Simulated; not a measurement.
BSe as a GaSe-type monolayer at its r2SCAN geometry, run at 2 levels of theory. These are computed values for a spin-unpolarised cell that may be hypothetical; none is a measurement.

The LDA input:
```yaml
crystal:
  lattice:
    - [3.2430864083, 0.0, 0.0]
    - [-1.6215432042, 2.8085952162, 0.0]
    - [0.0, 0.0, 30.510088]
  atoms:
    - { symbol: B, position: [0.3333333333, 0.6666666667, 0.388570537] }
    - { symbol: B, position: [0.3333333333, 0.6666666667, 0.3325024406] }
    - { symbol: Se, position: [0.6666666667, 0.3333333333, 0.4192446243] }
    - { symbol: Se, position: [0.6666666667, 0.3333333333, 0.3018283533] }
  periodic: [true, true, false]
kpoints:
  mp_grid: { grid: [12, 12, 1] }
  band_path:
    path:
      - [0.0, 0.0, 0.0]
      - [0.5, 0.0, 0.0]
      - [0.3333333333, 0.3333333333, 0.0]
      - [0.0, 0.497396, 0.0]
      - [0.2, 0.0, 0.0]
    npoints: 1
hamiltonian:
  xc: lda
scf:
  occupations: { method: fixed }
  n_extra_bands: 5
output:
  forces: true
  stress: true
  eigenvalues: true
  write_density: true
  write_potential: true
  elf: true
  volumetric_format: npy
```

Main results, then, where recorded, the levels near the gap in eV from the Fermi energy (columns number the bands from 0), one row a point of the path (Γ, M, K, (0, 0.497, 0), Γ–M (0.40)):
```
Crystal: 4 atoms, lattice volume = 277.902 Å³
Symmetry: 12 space group operations
Space group: P-6m2 (ITA 187)
```
```
Basis set: ecut = 420 eV, 5549 PW (Γ)
Bands: 24, of which v1, the nominal top of the filled ones, is band 19 counted from 1 (18 counted from 0)
k-points: 19 of 144 (time reversal used)
Free energy (F): -11066.527825 eV
Fermi energy:    -5.899912 eV
--- Forces (eV/Å), atoms counted from 1 ---
  atom   1  B       0.00000      0.00000    -0.04317
  atom   2  B       0.00000      0.00000      0.04317
  atom   3  Se      0.00000      0.00000    -0.23211
  atom   4  Se      0.00000      0.00000      0.23211
--- 2D stress c σ (N/m, compression-positive) ---
       -3.305953       0.000000       0.000000
        0.000000      -3.305953       0.000000
        0.000000       0.000000       0.000000
  P = ½ c Tr σ = -3.3060 N/m
```
```tsv
band_15	band_16	band_17	band_18	band_19	band_20	band_21
-0.901	-0.146	0.000	0.000	3.817	3.817	3.958
-3.098	-2.275	-2.124	-1.374	2.585	3.208	4.751
-5.036	-2.961	-2.907	-1.014	2.653	5.763	6.009
-3.098	-2.274	-2.124	-1.374	2.585	3.208	4.751
-2.514	-1.902	-0.948	-0.286	2.840	4.385	4.967
```

With LDA the valence top lies at Γ and the conduction bottom at M, 2.58 eV higher; the smallest vertical gap, at Γ–M (0.40 of the way from Γ), is 3.13 eV.

HSE06. Against the first input these blocks differ (the band path and keys that only write files left aside):
```yaml
kpoints:
  mp_grid: { grid: [6, 6, 1] }
hamiltonian:
  xc: hse06
```

```
Basis set: ecut = 420 eV, 5549 PW (Γ)
Bands: 24, of which v1, the nominal top of the filled ones, is band 19 counted from 1 (18 counted from 0)
k-points: 7 of 36 (time reversal used)
Exchange kernel: α = 0.2500, screened, ω = 0.2079 Å⁻¹, Wigner–Seitz truncation, v(0) = 1044.9085 eV·Å³, q-mesh 6×6×1
hybrid outer 1: dexx = +9.386e-3 eV, tail = 1.34e-4 eV
hybrid outer 2: dexx = +6.132e-7 eV, tail = 2.52e-8 eV, Δε = 1.89e-3 eV, ΔF = 3.91e-3 eV/Å
Free energy (F): -11253.854410 eV
Fermi energy:    -6.148736 eV
--- Forces (eV/Å), atoms counted from 1 ---
  atom   1  B       0.00000      0.00000      0.16218
  atom   2  B       0.00000      0.00000    -0.16218
  atom   3  Se      0.00000      0.00000    -0.19577
  atom   4  Se      0.00000      0.00000      0.19577
--- 2D stress c σ (N/m, compression-positive) ---
       -0.940399       0.000000       0.000000
        0.000000      -0.940399       0.000000
        0.000000       0.000000       0.000000
  P = ½ c Tr σ = -0.9404 N/m
```
```tsv
band_15	band_16	band_17	band_18	band_19	band_20	band_21
-0.977	-0.274	0.000	0.000	4.807	4.807	5.054
-3.391	-2.580	-2.330	-1.647	3.482	4.124	5.715
-5.466	-3.460	-3.270	-1.255	3.539	6.752	7.111
-3.390	-2.580	-2.330	-1.647	3.482	4.124	5.715
-2.792	-2.064	-1.031	-0.463	3.785	5.419	6.074
```

With HSE06 the valence top lies at Γ and the conduction bottom at M, 3.48 eV higher; the smallest vertical gap, at Γ–M (0.40 of the way from Γ), is 4.25 eV. The mean in-plane stress at these positions is -0.9 N/m, compression counted positive. (The program warns that its thresholds are loose for a hybrid's stress.)

Small level splittings and stresses of the hybrids carry the error of their coarser meshes.

Totals of different functionals can't be compared.

Spin-orbit coupling is left out.

The meshes of the hybrids are coarse, so their gaps aren't converged to the digits shown.

Time and hardware: 5 timed runs behind this (inputs of 4 atoms) took 6 to 33 s of wall time each (median 26 s), on 2 threads of AMD EPYC 7R13 (Zen 3), plus one NVIDIA H100 GPU for 3 of the runs. Of these: LDA single point, 6 s on 2 threads; r2SCAN relaxation, 29 s on one NVIDIA H100 GPU, with 2 threads; HSE06 single point, 33 s on one NVIDIA H100 GPU, with 2 threads. The times give a sense of scale, and aren't a controlled comparison. The hosts were shared with other jobs. The program was a development build.
